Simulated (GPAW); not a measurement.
A run of GPAW 26.7.0 is set up as follows.

run.py

```python
from ase.eos import EquationOfState
from ase.io import Trajectory, read
from ase.units import GPa
from gpaw import GPAW, PW

atoms = read('POSCAR')

traj = Trajectory('eos.traj', 'w')
volumes, energies = [], []
for x in [0.94, 0.96, 0.98, 1.0, 1.02, 1.04, 1.06]:
    a = atoms.copy()
    a.set_cell(atoms.cell * x**(1 / 3), scale_atoms=True)
    calc = GPAW(mode=PW(800),
                xc='PBE',
                kpts={'size': (10, 10, 10), 'gamma': True},
                occupations={'name': 'fermi-dirac', 'width': 0.05},
                nbands=19,
                convergence={'density': 1e-05, 'energy': 1e-05},
                maxiter=150,
                txt=f'eos-{x:.2f}.txt')
    a.calc = calc
    energies.append(a.get_potential_energy(force_consistent=True))
    volumes.append(a.get_volume())
    p = -a.get_stress()[:3].mean() / GPa
    calc.write(f'eos-{x:.2f}.gpw')
    traj.write(a)
    print(f'{x:.2f} {volumes[-1]:10.4f} A^3 {energies[-1]:14.6f} eV {p:9.3f} GPa', flush=True)

v0, e0, B = EquationOfState(volumes, energies, eos='birchmurnaghan').fit()
print(f'V0 = {v0:.4f} A^3, E0 = {e0:.6f} eV, B0 = {B / GPa:.2f} GPa')
```

The input POSCAR:

```
CuO
1.0
    0.0000000000      2.3272527300      2.3272527300
    2.3272527300      0.0000000000      2.3272527300
    2.3272527300      2.3272527300      0.0000000000
Cu O
1 1
Direct
    0.0000000000      0.0000000000      0.0000000000
    0.2500000000      0.2500000000      0.2500000000
```

Potentials or basis: GPAW PAW data sets (gpaw-data 1.2.1), pw.

Command:

```sh
$ OMP_NUM_THREADS=1 python run.py
```

**Question.** Predict the bulk modulus.

**Answer.** 137 GPa (rough).

**Question.** Estimate the equilibrium volume.

**Answer.** 11.78 Å³/atom (rough: see the caveat).

Energy against volume, from the lowest point:
```tsv
volume (Å³/atom)	energy (meV/atom)
11.848	0.00
12.100	3.41
12.353	10.72
12.605	21.57
12.857	35.39
13.109	52.02
13.361	70.96
```

Caveat: with this Cu data set, volumes or pressures lay over 1.5 % or 2 GPa off other programs in two to four cells of ten; the minimum lies near or beyond the end of the volumes run; the run has no spin polarisation.

The PBE equation of state behind this (2 atoms in its input) needed 3.5 min (wall time) on one thread of Arm Neoverse V1. The host was shared with other jobs, which can slow a run.
